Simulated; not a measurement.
Computed with an electronic-structure code, DFT PBE, scalar-relativistic, plane waves, PAW. Settings: cutoff 420 eV, Γ-centred meshes spaced at most about 0.3 Å⁻¹, and about 0.25 Å⁻¹ or finer for metals (2π included), Gaussian smearing. No spin polarisation in the final relaxations.

These are static total energies at zero pressure.

Two forms of CaHf were relaxed alike.

A.

```xyz
4
Lattice="0.0000 3.8194 3.8194 3.8194 0.0000 3.8194 3.8194 3.8194 0.0000" Properties=species:S:1:pos:R:3 pbc="T T T"
Ca    3.8194    3.8194    3.8194
Ca    5.7291    5.7291    5.7291
Hf    0.0000    0.0000    0.0000
Hf    1.9097    1.9097    1.9097
```

B.

```xyz
2
Lattice="3.8349 0.0000 0.0000 0.0000 3.8349 0.0000 0.0000 0.0000 3.8349" Properties=species:S:1:pos:R:3 pbc="T T T"
Ca    1.9175    1.9175    1.9175
Hf    0.0000    0.0000    0.0000
```

Question: Which would you expect to be lower, and how large is the difference?

Answer: A is lower, by 138 meV/atom. A has the NaTl (B32) type, space group Fd-3m (No. 227), 27.9 Å³/atom and no gap on its mesh; B has the caesium chloride type, space group Pm-3m (No. 221), 28.2 Å³/atom and no gap. Counting all near atoms (those within 1.25 times the shortest distance at each site; a plus sign parts nearer from farther groups), A and B both have Ca 8+6, Hf 8+6. Even the lower one lies +0.61 eV/atom against the reference forms of the elements (uncorrected), so neither is stable at this level. Both come from invented guesses. A third cell relaxed alike, in P-6m2, lies 139 meV/atom below the lower of the two.

Spin–orbit coupling, which can matter for Hf, is left out. A magnetic state wasn't ruled out in cells without spin, among them Fd-3m. Cells relaxed within their symmetry can be saddle points.

Cost: 3 of the runs behind this (PBE cell relaxation; inputs of 2 to 4 atoms) took 30 s to 3.4 min of wall time each, on one thread of Arm Neoverse V1. Launch command: `dft run input.yaml --threads 1 --pin off --max-ram 2560MiB --backend cpu --events-out ev --progress --plain --runs-dir out`. The hosts were shared, and the program was a development build.
